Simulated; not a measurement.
All numbers below come from DFT PBE, scalar-relativistic, plane waves, PAW. Settings: cutoff 420 eV, Γ-centred meshes spaced at most about 0.3 Å⁻¹, and about 0.25 Å⁻¹ or finer for metals (2π included), Gaussian smearing. No spin polarisation in the final relaxations.

These are static total energies at zero pressure.

Compare these two cells of Al2HCl, each relaxed at this level.

1.

```
Al H Cl
1.0
     3.20376    0.00000    0.00000
     0.00000    3.20376    0.00000
     0.00000    0.00000    6.52431
Al H Cl
2 1 1
Direct
  0.00000 0.50000 0.33446
  0.50000 0.00000 0.66554
  0.50000 0.50000 0.50000
  0.00000 0.00000 0.00000
```

2.

```
Al H Cl
1.0
     4.21705    0.00000    0.00000
     0.00000    1.64105    7.88304
     0.00000   -1.64105    7.88304
Al H Cl
2 1 1
Direct
  0.00000 0.04001 0.04001
  0.50000 0.94398 0.94398
  0.50000 0.84293 0.84293
  0.00000 0.17308 0.17308
```

**Question.** Which would you expect to be lower, and how large is the difference?

**Answer.** Cell 2 is lower, by 109 meV/atom. Cell 1 has space group P-4m2 (No. 115), 16.7 Å³/atom and no gap on its mesh; cell 2 has space group Amm2 (No. 38), 27.3 Å³/atom and no gap. Counting Cl or H atoms around Al (for each partner element, those within 1.25 times its shortest distance or 1.15 times the sum of covalent radii, where it is the nearest in units of that sum or under 1.3), cell 1 has Al 4 and cell 2 has Al 1. In cell 1, Al has 2 H at 1.93 Å and 2 Cl at 2.71 Å; around H lie 4 Al at 1.93 Å; Cl has 4 Al at 2.71 Å and 4 Cl at 3.20 Å. In cell 2, around Al on its first site lie 1 Cl at 2.10 Å and 2 Al at 2.60 Å; H has 1 Al at 1.59 Å; Cl is surrounded by 1 Al at 2.10 Å; 1 more site not described. Both come from invented guesses.

Weakly bound directions are ill-defined at this level, which has no dispersion term (Amm2), and this can change margins and order among such cells. With hydrogen, zero-point motion can shift such differences by 10 meV/atom or more. Cells relaxed within their symmetry can be saddle points.

Cost: of two of the runs behind this (PBE cell relaxation; inputs of 4 atoms), the shorter took 81 s of wall time and the longer 5.5 min, on one thread of Intel Xeon Platinum 8375C (Ice Lake). Launch command: `dft run input.yaml --threads 1 --pin off --max-ram 2560MiB --backend cpu --events-out ev --progress --plain --runs-dir out`. The hosts were shared, and the program was a development build.
